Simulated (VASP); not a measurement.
# SnTe: convergence, relaxation of the atoms

SnTe, P1 (no. 1), 8 atoms in the cell. PBE, relaxation of the atoms; PAW potentials Te, Sn_d (PBE set). VASP 6.6.1.

Wanted: energy within 1 meV/atom; two shortest distances of each atom within 0.01 Å.

Energy: the end points lie up to 107 meV/atom apart, so some runs ended in another structure or stopped before they left it.

POSCAR:
```
SnTe
1.0
    7.2222920000      0.0000000000      0.0000000000
    0.0000000000      7.2222920000      0.0000000000
    0.0000000000      0.0000000000      7.2222920000
Te Sn
4 4
Direct
    0.2561880000      0.2539840000      0.2508570000
    0.7403720000      0.7547880000      0.2519700000
    0.7477220000      0.2516770000      0.7511850000
    0.2556940000      0.7463750000      0.7529320000
   -0.0041920000     -0.0054600000     -0.0069370000
    0.5086170000      0.4964840000     -0.0051180000
    0.4953720000     -0.0063650000      0.4977660000
    0.0002290000      0.5085160000      0.5073450000
```

The series start from Force threshold EDIFFG (eV/Å): -0.02; Electronic threshold EDIFF (eV): 1e-6; Relaxation method: conjugate gradient, POTIM 0.5; Mixing and least electronic steps: default. Each series keeps the choices made before it, and each single choice may use up half of a tolerance.

## Force threshold EDIFFG (eV/Å)

| Force threshold EDIFFG (eV/Å) | Energy less reference (meV/atom) | Two shortest distances of each atom, largest deviation (Å) |
|---|---|---|
| -0.1 | 107.3 | 0.086 |
| -0.05 | 106.9 | 0.092 |
| -0.03 | 91.5 | 0.110 |
| -0.02 | 81.3 | 0.053 |
| -0.01 | 81.3 | 0.051 |
| -0.005 | 0.0 | 0.001 |
| -0.002 (reference) | 0.0 | 0.000 |

Chosen: -0.005, the loosest value from which every tighter one stays within half of the tolerance.

## Electronic threshold EDIFF (eV)

| Electronic threshold EDIFF (eV) | Energy less reference (meV/atom) | Two shortest distances of each atom, largest deviation (Å) |
|---|---|---|
| 0.001 | no result | no result |
| 0.0001 | 81.2 | 0.053 |
| 1e-5 | no result | no result |
| 1e-6 | 0.0 | 0.001 |
| 1e-7 (reference) | 0.0 | 0.000 |

Chosen: 1e-6.

## Relaxation method

| Relaxation method | Energy less reference (meV/atom) | Two shortest distances of each atom, largest deviation (Å) |
|---|---|---|
| conjugate gradient, POTIM 0.5 | 0.0 | 0.000 |
| conjugate gradient, POTIM 0.2 | no result | no result |
| conjugate gradient, POTIM 1.0 | 0.0 | 0.001 |
| quasi-Newton, POTIM 0.5 | 107.3 | 0.093 |
| quasi-Newton, POTIM 0.3, 10 steps kept | 107.3 | 0.093 |
| quasi-Newton, POTIM 0.5, at least 5 electronic steps | 107.3 | 0.092 |
| damped dynamics, POTIM 0.2, SMASS 0.4 | no result | no result |
| damped dynamics, POTIM 0.4, SMASS 0.8 | no result | no result |
| velocity quench, POTIM 0.1 | no result | no result |

Chosen: conjugate gradient, POTIM 0.5.

## All choices together

| Input | Energy less reference (meV/atom) | Two shortest distances of each atom, largest deviation (Å) |
|---|---|---|
| program defaults (naive) | 107.3 | 0.087 |
| chosen settings | 0.0 | 0.001 |
| reference settings throughout | 0.0 | 0.000 |

The tolerance is met.

## The input

INCAR:
```
SYSTEM = SnTe
PREC = Normal
ENCUT = 300
EDIFF = 1E-6
ISMEAR = 0
SIGMA = 0.05
LREAL = .False.
LASPH = .True.
NELM = 100
ALGO = Normal
LWAVE = .False.
LCHARG = .False.
IBRION = 2
NSW = 150
ISIF = 2
EDIFFG = -0.005
POTIM = 0.5
KPAR = 8
```

KPOINTS:
```
k-points
0
Gamma
  3 3 3
```

Commands:
```
cat potpaw_PBE.64/Te/POTCAR potpaw_PBE.64/Sn_d/POTCAR > POTCAR
mpirun -np 8 vasp_std > vasp.out
```

Limits: the start was distorted on purpose (atoms moved at random), so the space group given is the start's and not the crystal's.

The chosen input took VASP 6.6.1 824 s on 8 cores (Intel Xeon Platinum 8488C (Sapphire Rapids)), a shared host.

## An input that fails: ionic step far too long

VASP's message: internal error in: us.F  at line: 1398 internal ERROR SETYLM_AUG: -54 57 3530 10 -55 56 56 If you are not a developer, you should not encounter this problem. Please submit a bug report.

Changes against the starting input:
```
- NELM = 100
- IBRION = 2
- NSW = 150
- POTIM = 0.5
+ NELM = 60
+ IBRION = 3
+ NSW = 30
+ POTIM = 5.0
+ SMASS = 0.4
```
